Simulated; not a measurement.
The calculation used DFT PBE, scalar-relativistic, plane waves, PAW. Cutoff 420 eV, Γ-centred meshes of about 0.25 Å⁻¹ or finer for metals and 0.3 Å⁻¹ for insulators (2π included), Gaussian smearing. Collinear spin where magnetic atoms keep a moment.

These are static total energies at zero pressure.

Two forms of VIn2S3 were relaxed alike.

A. (ferromagnetic moments up to 1.8 μB)

```xyz
12
Lattice="3.2274 -5.5670 0.0000 3.2274 5.5670 0.0000 -2.0797 0.0000 7.1956" Properties=species:S:1:pos:R:3 pbc="T T T"
V     3.2274    1.8655    0.0000
V     3.2274   -1.8655    0.0000
In    0.0000    0.0000    0.0000
In    2.1876    0.0000    3.5978
In    2.1876    3.7974    3.5978
In    2.1876   -3.7974    3.5978
S     4.1464    0.0000    1.3048
S     0.2288    0.0000    5.8907
S     1.1680    2.0067    1.3844
S     1.1680   -2.0067    1.3844
S     3.2072    2.0067    5.8112
S     3.2072   -2.0067    5.8112
```

B. (ferromagnetic moments up to 2.1 μB)

```xyz
12
Lattice="3.5311 -5.8424 0.0000 3.5311 5.8424 0.0000 -2.1970 0.0000 6.1473" Properties=species:S:1:pos:R:3 pbc="T T T"
V     1.8834   -4.9056    4.6105
V     2.9819    4.9056    1.5368
In    2.9819    0.9727    1.5368
In    1.8834   -0.9727    4.6105
In    2.9819   -2.9696    1.5368
In    1.8834    2.9696    4.6105
S     0.6671   -2.9212    3.0736
S     1.7656    2.9212    0.0000
S     4.5396   -0.7595    3.0523
S     3.4411    0.7595    6.1260
S     1.4242   -0.7595    0.0213
S     0.3257    0.7595    3.0949
```

Task: Which would you expect to be lower, and how large is the difference?

Result: A is lower, by 77 meV/atom. A has V and In ordered on rock salt sites, space group C2/m (No. 12), 21.5 Å³/atom and no gap on its mesh; B has V and In ordered on rock salt sites, space group C2/c (No. 15), 21.1 Å³/atom and no gap. Counting S atoms around In and V (those within 1.25 times the shortest such distance or 1.15 times the sum of covalent radii; a plus sign parts nearer from farther groups; the shortest distance is added where it is long for a bond; a slash parts the counts of unlike sites), A has V 6, In 6/6 from 3.0 Å and B has V 4+2, In 4+2. In A, V has 6 S at 2.46–2.49 Å; In on a site of symmetry 2/m has 6 S at 2.65–2.70 Å; S on a site of symmetry m is surrounded by 2 V at 2.46 Å, 1 In at 2.65 Å and 3 In at 3.02–3.16 Å; 3 more sites not described. In B, V is surrounded by 4 S at 2.46–2.49 Å and 2 S at 2.79 Å; In on its first site is surrounded by 4 S at 2.76–2.78 Å and 2 S at 3.09 Å; around S on a site of symmetry -1 lie 4 In at 2.76–2.78 Å and 2 V at 2.79 Å; 2 more sites not described. Both come from trial cells of a structure search.

No Hubbard U is applied to the 3d shell of V. The magnetic state reached may not be the lowest. Cells relaxed within their symmetry can be saddle points. Some structure types and database cells were kept out of the candidates from the start, so a known form may be missing.

Run times: of two of the runs behind this (PBE cell relaxation; inputs of 12 atoms), the shorter took 15 min of wall time and the longer 24 min, on one thread of Intel Xeon Platinum 8488C (Sapphire Rapids). Launch command: `dft run input.yaml --threads 1 --pin off --max-ram 2560MiB --backend cpu --events-out ev --progress --plain --runs-dir out`. The hosts were shared with other jobs. The program was a development build.
